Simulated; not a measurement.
## ThSi2

Computed with an electronic-structure code (plane waves, PAW, 420 eV cutoff): PBE, scalar-relativistic, no spin polarisation, 10×10×10 k-mesh, Gaussian smearing of 0.05 eV. The datasets are the program's generated set soft_2.

```cif
data_structure
_symmetry_space_group_name_H-M 'I4_1/amd:1'
_symmetry_Int_Tables_number 141
_cell_length_a 4.1325
_cell_length_b 4.1325
_cell_length_c 14.4543
_cell_angle_alpha 90.000
_cell_angle_beta 90.000
_cell_angle_gamma 90.000
_cell_volume 246.84
loop_
_atom_site_label
_atom_site_type_symbol
_atom_site_symmetry_multiplicity
_atom_site_Wyckoff_symbol
_atom_site_fract_x
_atom_site_fract_y
_atom_site_fract_z
_atom_site_occupancy
Th1 Th 4 a 0.00000 0.00000 0.00000 1
Si1 Si 8 e 0.00000 0.00000 0.41676 1
```

The compound is reported in the structure type of the start.

The cell above was scaled in volume, and shape and atoms were relaxed at each volume within its symmetry. Energies are counted from the cell above.

Cell and atoms are those of this level's equilibrium.

| V (Å³/atom) | ΔE (meV/atom) | P (GPa) |
| --- | --- | --- |
| 19.44 | 22.9 | 6.8 |
| 19.75 | 11.8 | 4.7 |
| 20.16 | 2.9 | 2.2 |
| 20.57 | 0.0 | 0.0 |
| 20.98 | 2.6 | -2.0 |
| 21.39 | 10.2 | -3.8 |
| 22.01 | ? | ? |
| 22.63 | 57.4 | -8.2 |

Fill in the withheld row.

ΔE (meV/atom): 29.6, P (GPa): -6.2.

What do the points give for the equilibrium volume, the bulk modulus and its pressure derivative (third-order Birch–Murnaghan)?

V0 = 20.57 Å³/atom, B0 = 106 GPa, B0′ = 4.4.

B0·V0 = 106.2 GPa × 20.57 Å³ = 13.63 eV/atom sets the scale: near the minimum ΔE ≈ ½ B0 V0 x², with x = V/V0 − 1, and a pressure of 1.1 GPa squeezes the volume by about 1 %. At the ends of the curve: x = −5.5 % predicts 20.6 meV/atom and the run gives 22.9; x = +10.0 % predicts 68.1 meV/atom and the run gives 57.4. The lopsidedness is anharmonic: atoms resist being pushed together more than being pulled apart.

Scalar-relativistic only: spin–orbit splittings of the heavy atoms' levels are missing. The run is a metal.

Wall-clock times with 6 atoms in the input, where recorded: PBE fixed-volume relaxation (7 runs), 12 to 26 s each; PBE single point, 47 s. They ran on 4 threads of Arm Neoverse V1. Launch command: `dft run input.yaml --threads 4 --pin off --max-ram 8192MiB --backend cpu --events-out ev --progress --plain --runs-dir out`. This isn't a like-for-like benchmark. The hosts were shared with other jobs. The program was a development build.
